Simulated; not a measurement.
What DFT gives for YbP$_{2}$Pd$_{2}$

```yaml
crystal:
  lattice:
    - [0.00000, 3.94319, 0.00000]
    - [3.94319, 0.00000, 0.00000]
    - [1.97160, 1.97160, -4.79616]
  atoms:
    - { symbol: Yb, position: [0.00000, 0.00000, 0.00000] }
    - { symbol: P, position: [0.37500, 0.37500, 0.25000] }
    - { symbol: P, position: [0.62500, 0.62500, 0.75000] }
    - { symbol: Pd, position: [0.75000, 0.25000, 0.50000] }
    - { symbol: Pd, position: [0.25000, 0.75000, 0.50000] }
```

Single point with PBE, no spin polarisation. Cutoff 420 eV, PAW datasets, 6×6×6 Γ-centred k mesh, fermi-dirac filling (width 0.1 eV).

Question: Is it stable against the elements?

Answer: -0.67 eV an atom against the elements' usual phases (free molecules for gases, crystals otherwise, with no correction for O₂ or N₂), so it is bound against them; other compounds may still compete. Relaxing would lower it.

Question: Give the Bader charges.

Answer: Bader charges in e: Yb +1.42, P -0.38, Pd -0.33. In the mean Yb gives up most and P takes most.

Question: Which atom feels the largest force, and which way?

Answer: The largest is on P2 (and as large on other atoms): 3.55 eV/Å, components (0.00, 0.00, 3.55). It makes 121° with the line to a nearest neighbour, Pd4 at 2.31 Å.

Question: Is there a gap?

Answer: It is a metal, with about 2.6 states/eV a cell as the mean within 0.25 eV of the Fermi level, mostly Yb f (37 %), P p (23 %) and Pd d (19 %).

Origin: a known structure type with other elements, at an estimated volume, so it need not be a known compound. Caveats: no spin polarisation, so a magnetic state may lie lower; atoms or cell far from equilibrium; f levels without a U or exact exchange are poorly placed.

Time and hardware: the run behind this (5 atoms in its input) took 46 s (wall time) on one thread (processor not recorded). The program was a development build.
